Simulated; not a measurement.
NbP (NiAs-type structure)

Level of theory: DFT, PBE, scalar-relativistic, no spin polarisation; plane waves to 420 eV with PAW datasets, 10×10×8 k-mesh, Gaussian smearing of 0.05 eV. The datasets are the program's generated set soft_2.

```
CELL_PARAMETERS angstrom
3.31629 0.00000 0.00000
-1.65814 2.87199 0.00000
0.00000 0.00000 6.71640
ATOMIC_POSITIONS crystal
Nb 0.00000 0.00000 0.00000
Nb 0.00000 0.00000 0.50000
P 0.33333 0.66667 0.25000
P 0.66667 0.33333 0.75000
```

The start was a prototype's sites filled with these elements. The Crystallography Open Database lists the compound in space group I41/amd, so this is a trial structure.

The geometry was relaxed with PBE and stays fixed; the gap of the first row includes a band path, the others are on their meshes. A negative pressure means that the level wants a smaller cell.

```
                       level   k-mesh  gap (eV)  P (GPa)  rough cost (core-min)
                         PBE  10×10×8     metal      0.0                      –
PBE with spin–orbit coupling  10×10×8     metal      0.0                    0.8
                         LDA  10×10×8     metal     -8.4                   0.08
```

(1) And under r²SCAN (10×10×8, 500 eV): gap, pressure?

(2) Give the gap and the pressure for PBEsol (10×10×8).

Answers:

(1) Gap zero (metallic), pressure -0.6 GPa; cost about 16 core-seconds.

(2) Gap zero (metallic), pressure -5.4 GPa; cost about 5 core-seconds.

**Reading the ladder.**

To first order a pressure P at this geometry moves the equilibrium volume by ΔV/V ≈ P/B0, with B0 = 176 GPa from PBE's equation of state: r²SCAN −0.62/175.5 = −0.4 %, about 15.9 Å³/atom; PBEsol −5.36/175.5 = −3.1 %, about 15.5 Å³/atom; LDA −8.35/175.5 = −4.8 %, about 15.2 Å³/atom (from 15.99). These are estimates, not relaxations.

The pressures rise from LDA over PBEsol to PBE. The gradient terms favour an uneven density and so weaken the binding; PBEsol's are smaller than PBE's, and LDA has none.

Pressures are a third of the stress tensor's trace; costs are rough, on shared cores (Arm Neoverse V2).
